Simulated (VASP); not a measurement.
# Se: G0W0 on PBE, by tags set and frequency points

Se, P3_121 (no. 152), 3 atoms in the cell. PBE, GW; PAW potentials Se_GW (PBE set).

| Tags set | Frequency points | Quasiparticle gap on the mesh (eV) | Gap of the starting point on the mesh (eV) | Quasiparticle gap at the zone centre (eV) | Starting gap at the zone centre (eV) | Correction of the gap between the band edges on the mesh (eV) | Time (s) |
|---|---|---|---|---|---|---|---|
| NOMEGA = 48, OMEGAMAX left out | 48 | 1.67 | 1.20 | 3.02 | 2.27 | 0.47 | 12 |
| NOMEGA = 48, OMEGAMAX = 30 | 48 | 1.76 | 1.20 | 3.13 | 2.27 | 0.56 | 12 |
| NOMEGA = 96, OMEGAMAX left out | 96 | 1.65 | 1.20 | 2.99 | 2.27 | 0.45 | 13 |
| NOMEGA = 96, OMEGAMAX = 30 | 96 | 1.66 | 1.20 | 3.01 | 2.27 | 0.47 | 13 |
| NOMEGA = 96, OMEGAMAX = 20 | 96 | 1.65 | 1.20 | 2.99 | 2.27 | 0.45 | 13 |
| NOMEGA = 96, OMEGAMAX = 60 | 96 | 1.75 | 1.20 | 3.12 | 2.27 | 0.56 | 13 |
| NOMEGA = 200, OMEGAMAX left out | 200 | 1.65 | 1.20 | 3.00 | 2.27 | 0.45 | 15 |
| NOMEGA = 200, OMEGAMAX = 30 | 200 | 1.64 | 1.20 | 2.98 | 2.27 | 0.44 | 15 |

Limits: the gaps are those between levels on the mesh, so a band edge that lies off it isn't seen.

## Input of the first row

INCAR.step1:
```
SYSTEM = Se
PREC = Accurate
ENCUT = 300
ISMEAR = 0
SIGMA = 0.05
LASPH = .TRUE.
LREAL = .FALSE.
GGA = PE
ALGO = Normal
EDIFF = 1E-8
NELM = 150
LWAVE = .TRUE.
LCHARG = .FALSE.
```

INCAR.step2, as INCAR.step1 but for:
```
- ALGO = Normal
- NELM = 150
+ ALGO = Exact
+ NELM = 1
+ ISTART = 1
+ NBANDS = 192
+ LOPTICS = .TRUE.
```

INCAR.step3:
```
SYSTEM = Se
PREC = Accurate
ENCUT = 300
ISMEAR = 0
SIGMA = 0.05
LASPH = .TRUE.
LREAL = .FALSE.
GGA = PE
ALGO = EVGW0
NBANDS = 192
NBANDSGW = 13
ENCUTGW = 100
NOMEGA = 48
PRECFOCK = Fast
ISTART = 1
LWAVE = .FALSE.
LCHARG = .FALSE.
NELMGW = 1
```

KPOINTS:
```
k-points
0
Gamma
  2 2 2
```

POSCAR:
```
Se
1.0
    4.3662000000      0.0000000000      0.0000000000
   -2.1831000000      3.7812401180      0.0000000000
    0.0000000000      0.0000000000      4.9536000000
Se
3
Direct
    0.7746000000      0.7746000000      0.0000000000
    0.0000000000      0.2254000000      0.6666666667
    0.2254000000      0.0000000000      0.3333333333
```

Commands (each step's output is kept before the next begins):
```
cat potpaw_PBE.64/Se_GW/POTCAR > POTCAR
cp INCAR.step1 INCAR
mpirun -np 4 vasp_std > vasp.out
cp INCAR.step2 INCAR
mpirun -np 4 vasp_std > vasp.out
cp INCAR.step3 INCAR
mpirun -np 4 vasp_std > vasp.out
```

Changes of the last row against the first:
```
(step 3)
- NOMEGA = 48
+ NOMEGA = 200
+ OMEGAMAX = 30
```

VASP 6.6.1 took 12 s on 4 cores (Intel Xeon Platinum 8259CL @ 2.50GHz (Skylake/Cascade Lake)), a shared host.
